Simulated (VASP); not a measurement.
Si49H20, 69 atoms in the cell. The cell holds a slab with vacuum, 69 atoms: a = 10.862 Å, b = 10.862 Å, c = 23.428 Å, α = 90.00°, β = 90.00°, γ = 90.00°. The cell was built by a generator and needn't be a form met in nature.

| Property | Result |
| --- | --- |
| Program | VASP 6.6.1 |
| Task | single point |
| Functional | RPBE |
| Potentials or basis | VASP PAW PBE potentials, release 64 (Si, H) |
| Cutoff | 400 eV |
| k mesh | 1 × 1 × 1 |
| Occupations | gaussian, width 0.05 eV |
| Spin | no spin polarisation |
| Further INCAR settings | LREAL = Auto; ALGO = Fast; EDIFF = 1e-07; NBANDS = 148; ISYM = 0 |

Potentials or basis: VASP PAW PBE potentials, release 64 (Si, H).

Command:

```console
$ cat potpaw_PBE.64/Si/POTCAR potpaw_PBE.64/H/POTCAR > POTCAR
$ mpirun -np 8 vasp_gam > vasp.out
```

Hardware: 8 MPI ranks on Intel(R) Xeon(R) 6975P-C (Granite Rapids), on a shared host.

Task: Estimate the wall time of this run.

Result: It took 120 s on 8 MPI ranks on Intel(R) Xeon(R) 6975P-C (Granite Rapids), on a shared host, peak memory 0.34 GiB a rank. Counts: scf iterations 28, k points 1.
